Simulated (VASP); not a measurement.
# Sn: self-consistent run

Sn, Imma (no. 74), 2 atoms in the cell. PBE; PAW potentials Sn_d (PBE set).

The cell is changed on purpose: last atom moved by 0.04 Å along z, cell strained by -1.0% along z.

What the run is for: all.

## Input

INCAR:
```
GGA      = PE             # functional
ISMEAR   = 1              # smearing method
SIGMA    = 0.05           # smearing width, eV
LWAVE    = False          # write WAVECAR
LCHARG   = False          # write CHGCAR
ISIF     = 2              # what is computed and relaxed
PREC     = Accurate       # precision mode
LASPH    = True           # aspherical terms in the spheres
LREAL    = False          # projectors in reciprocal space
ALGO     = Normal         # electronic algorithm
EDIFF    = 1E-8           # SCF threshold, eV
NELM     = 120            # most SCF steps
GGA_COMPAT= False        
ENCUT    = 620            # plane-wave cutoff, eV
KPAR     = 8            
NBANDS   = 34             # bands
```

KPOINTS:
```
Automatic mesh
0
Gamma
  19 19 19
  0 0 0
```

POSCAR:
```
Sn
1.0
   -2.9401404553      2.9401404553      1.5833089690
    2.9401404553     -2.9401404553      1.5833089690
    2.9401404553      2.9401404553     -1.5833089690
Sn
2
Direct
    0.0000000000      0.0000000000      0.0000000000
    0.7625054600      0.2625054600      0.5000000000
```

Commands:
```
cat potpaw_PBE.64/Sn_d/POTCAR > POTCAR
mpirun -np 8 vasp_std > vasp.out
```

## Result

- Pressure (GPa): 1.91
- Gap on the mesh (eV): 0.000
- Fermi level (eV): 7.854

The largest force is 0.011 eV/A.

VASP 6.6.1 took 184 s on 8 cores (Intel Xeon Platinum 8488C (Sapphire Rapids)), a shared host.
